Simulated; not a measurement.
Theory: DFT PBE, scalar-relativistic, plane waves, PAW. All cells share a 420 eV cutoff and Γ-centred k meshes spaced at most about 0.3 Å⁻¹ (about 0.25 or finer for metals, 2π included). No spin polarisation.

All energies are static (0 K, no zero-point motion).

Two relaxed structures of Be3Cd2S:

A.

```cif
data_structure
_symmetry_space_group_name_H-M 'P6/mmm'
_symmetry_Int_Tables_number 191
_cell_length_a 4.6832
_cell_length_b 4.6832
_cell_length_c 7.7557
_cell_angle_alpha 90.000
_cell_angle_beta 90.000
_cell_angle_gamma 120.000
_cell_volume 147.31
loop_
_atom_site_label
_atom_site_type_symbol
_atom_site_symmetry_multiplicity
_atom_site_Wyckoff_symbol
_atom_site_fract_x
_atom_site_fract_y
_atom_site_fract_z
_atom_site_occupancy
Be1 Be 2 e 0.00000 0.00000 0.76011 1
Be2 Be 1 b 0.00000 0.00000 0.50000 1
Cd1 Cd 2 d 0.33333 0.66667 0.50000 1
S1 S 1 a 0.00000 0.00000 0.00000 1
```

B.

```cif
data_structure
_symmetry_space_group_name_H-M 'R-3m:H'
_symmetry_Int_Tables_number 166
_cell_length_a 5.3827
_cell_length_b 5.3827
_cell_length_c 10.4136
_cell_angle_alpha 90.000
_cell_angle_beta 90.000
_cell_angle_gamma 120.000
_cell_volume 261.29
loop_
_atom_site_label
_atom_site_type_symbol
_atom_site_symmetry_multiplicity
_atom_site_Wyckoff_symbol
_atom_site_fract_x
_atom_site_fract_y
_atom_site_fract_z
_atom_site_occupancy
Be1 Be 9 e 0.00000 0.50000 0.00000 1
Cd1 Cd 6 c 0.33333 0.66667 0.79791 1
S1 S 3 b 0.33333 0.66667 0.16667 1
```

Task: Which would you expect to be lower, and how large is the difference?

Result: They are level within the accuracy (3 meV/atom apart, with A the lower in these runs). A has space group P6/mmm (No. 191), 24.6 Å³/atom and no gap on its mesh; B has space group R-3m (No. 166), 14.5 Å³/atom and no gap. Counting Be or Cd atoms around S (for each partner element, those within 1.25 times its shortest distance or 1.15 times the sum of covalent radii, where it is the nearest in units of that sum or under 1.3; a plus sign parts groups by distance over the sum of covalent radii), A has S 2 and B has S 12+2. Even the lower one lies +0.35 eV/atom against the reference forms of the elements (uncorrected), so neither is stable at this level. Both come from invented guesses. The lowest form computed isn't among them: it has space group P-6m2 (No. 187), 21.0 Å³/atom and lies 167 meV/atom below the best shown.

For metals, differences of a few meV/atom aren't resolved. Cells relaxed within their symmetry can be saddle points. Some types were kept out of the candidates beforehand, so the set may lack a known form.
